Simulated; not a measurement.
Structure: Sn₃GeTe₄ on the sites of rhombohedral GeTe (relaxed group Cm), at its r2SCAN minimum. It is monoclinic, Cm (No. 8); a = 12.695 Å, b = 8.831 Å, c = 4.552 Å, β = 92.3° in the conventional setting, 31.87 Å³ an atom. Ge has 3 Te at 2.84–2.85 Å; Te has 1 Ge at 2.84 Å and 5 Sn at 3.06–3.47 Å; Sn has 6 Te at 3.04–3.32 Å; Te has 1 Ge at 2.85 Å and 4 Sn at 3.05–3.43 Å; Sn has 6 Te at 3.01–3.47 Å; Te has 5 Sn at 3.01–3.30 Å.

```cif
data_structure
_symmetry_space_group_name_H-M 'Cm'
_symmetry_Int_Tables_number 8
_cell_length_a 12.6946
_cell_length_b 8.8311
_cell_length_c 4.5521
_cell_angle_alpha 90.000
_cell_angle_beta 92.341
_cell_angle_gamma 90.000
_cell_volume 509.90
loop_
_atom_site_label
_atom_site_type_symbol
_atom_site_symmetry_multiplicity
_atom_site_Wyckoff_symbol
_atom_site_fract_x
_atom_site_fract_y
_atom_site_fract_z
_atom_site_occupancy
Ge1 Ge 2 a 0.50739 0.00000 0.97019 1
Te1 Te 2 a 0.73049 0.00000 0.04237 1
Sn1 Sn 4 b 0.74867 0.25123 0.50502 1
Te2 Te 4 b 0.49026 0.75952 0.55367 1
Sn2 Sn 2 a 0.00246 0.00000 0.99427 1
Te3 Te 2 a 0.23980 0.00000 0.04379 1
```

The questions ask for values computed with a PAW code on this geometry. Values at 0 K without nuclear motion; spin polarisation is off, and the phase may be a hypothetical one.

Given (4×4×6 mesh): With PBE the gap is 0.20 eV and direct, at Γ.

Problem. Estimate the gap with r2SCAN on 4×4×6.

Solution. r2SCAN gives a direct gap of 0.29 eV at Γ. The gap differs by +0.09 eV from PBE's.

Problem. Estimate the gap with HSE06 on 2×2×4.

Solution. The HSE06 gap is direct at Γ: 0.41 eV. The gap differs by +0.21 eV from PBE's.

Problem. What do these levels agree on?

Solution. r2SCAN covers 42 % of the step from PBE to HSE06, while HSE06 needs about 4 times r2SCAN's rough cost (on a coarser mesh). All these functionals give a gap of the same kind, direct.

Spin-orbit coupling is left out, which matters wherever the heavy atoms make up the band edges.

Wall-clock times with 8 atoms in the input: PBE band structure, 67 s; r2SCAN single point, 73 s; PBE relaxation, 3.2 min; HSE06 single point, 5.4 min; r2SCAN relaxation, 6.7 min. They ran on 4 threads of Arm Neoverse N1. Launch command: `dft run input.yaml --threads 4 --pin off --max-ram 6451MiB --backend cpu --events-out ev --progress --plain --runs-dir out`. Each time covers all that its run computed. The hosts were shared, so the times are rough. The program was a development build.
